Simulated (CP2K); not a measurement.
Crystal: TiTe.

```
Ti Te
1.0
     4.31345    0.00000    0.00000
     2.15672    3.73555    0.00000
     2.15672    1.24518    3.52191
Ti Te
1 1
Direct
  0.50000 0.50000 0.50000
  0.00000 0.00000 0.00000
```

The cell comes from a database or a generator and needn't be the stable form of this composition.

```yaml
Program: CP2K 2026.2
Task: relaxation of cell and atoms
Functional: PBEsol
Potentials_or_basis: POTENTIAL_UZH Ti GTH-PBE-q12, Te GTH-PBE-q6; DZVP-MOLOPT-PBE-GTH basis
Density_cutoff: 6123 eV
k_mesh: 6 × 6 × 6
Occupations: fermi-dirac, width 0.05 eV
Spin: no spin polarisation
```

At the start: pressure -13.4 GPa; volume 28.37 Å³/atom.

Task: How do energy, volume and symmetry change on relaxing?

Result: Over 7 steps the energy falls by 343.1 meV/atom and the volume is 21.87 Å³/atom (-22.9 %); space group C2/m (No. 12, to 0.05 Å).

The path:
```
step  energy change (eV)  largest force (eV/Å)  volume (Å³)
   1              0.0000                0.0000        56.75
   2             -0.0474                0.0000        56.18
   3             -0.6423                0.0000        46.55
   4             -0.6670                0.0000        42.17
   5             -0.6862                0.0000        43.89
   6             -0.6862                0.0000        43.73
   7             -0.6862                0.0000        43.73
```

Final structure:
```yaml
crystal:
  lattice:
    - [4.03302, 0.00000, 0.00000]
    - [2.15630, 3.41175, 0.00000]
    - [2.15630, 1.24469, 3.17847]
  atoms:
    - { symbol: Ti, position: [0.50000, 0.50000, 0.50000] }
    - { symbol: Te, position: [0.00000, 0.00000, 0.00000] }
```

Caveat: the volume moved by over 15 % at a fixed basis, so the end points are rough; the potentials were made for another functional, which shifts forces and pressure; the basis of atomic orbitals isn't converged, which shifts pressures, moduli and gaps; the run breaks the cell's symmetry a little.

Timing: the PBEsol cell relaxation behind this (2 atoms in its input) took 1.8 min on one thread of Arm Neoverse V2. Launch command: `OMP_NUM_THREADS=1 cp2k.psmp -i tite_vcrelax.inp -o tite_vcrelax.out`. The host was shared with other jobs, which can slow a run.
